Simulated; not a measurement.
The calculation used DFT PBE, scalar-relativistic, plane waves, PAW. Settings of the last relaxation (9-atom cell): 420 eV, 6×6×6 k points, Gaussian smearing of 0.02 eV, no spin polarisation.

Formation energies are uncorrected and count from the elements' standard states at the same level.

Question: Suggest a trial structure for a trigonal narrow-gap semiconductor that holds Hf and 2 more elements, with a gap near 0.5 eV, a formation energy near −1.35 eV/atom and a density near 5.9 g/cm³, in a cell of 9 atoms.

Answer: Hf2ZrSe6, space group P-31m (No. 162). Zr is surrounded by 6 Se at 2.71 Å and 6 Hf at 3.78 Å; around Hf lie 6 Se at 2.69 Å, 3 Zr at 3.78 Å and 3 Hf at 3.78 Å; around Se lie 2 Hf at 2.69 Å and 1 Zr at 2.71 Å.

```cif
data_structure
_symmetry_space_group_name_H-M 'P-31m'
_symmetry_Int_Tables_number 162
_cell_length_a 6.5499
_cell_length_b 6.5499
_cell_length_c 6.9940
_cell_angle_alpha 90.000
_cell_angle_beta 90.000
_cell_angle_gamma 120.000
_cell_volume 259.85
loop_
_atom_site_label
_atom_site_type_symbol
_atom_site_symmetry_multiplicity
_atom_site_Wyckoff_symbol
_atom_site_fract_x
_atom_site_fract_y
_atom_site_fract_z
_atom_site_occupancy
Zr1 Zr 1 a 0.00000 0.00000 0.00000 1
Hf1 Hf 2 c 0.66667 0.33333 0.00000 1
Se1 Se 6 k 0.33556 0.33556 0.77439 1
```

The volume per atom is 28.9 Å³, the density is 5.9 g/cm³ and the energy over the elements is −1.348 eV/atom. The gap on the 6×6×6 mesh of the 9-atom cell is 0.50 eV.

The structure comes from a generated guess, relaxed at this level; another structure or a mixture of phases may lie lower. Other answers may fit too; this one was computed.

No dispersion correction is applied, so the spacing and binding between layers, chains or molecules are poorly described. Spin–orbit coupling, which can matter for Hf, is left out. Kohn–Sham gaps at this level usually fall short of measured ones. The reference form of Se is held partly by dispersion forces, which this level lacks. A later test with randomly moved atoms came back to the same energy, though modes that don't fit the test's cell weren't probed.

Wall time of the runs with 9 atoms in the input, where recorded: PBE single point, 4 s; PBE cell relaxation (2 runs), 23 to 30 s each. They ran on 4 threads of Intel Xeon Platinum 8375C (Ice Lake). Launch command: `dft run input.yaml --threads 4 --pin off --max-ram 8192MiB --backend cpu --events-out ev --progress --plain --runs-dir out`. The times give a sense of scale, and aren't a controlled comparison. The hosts were shared with other jobs. The program was a development build.
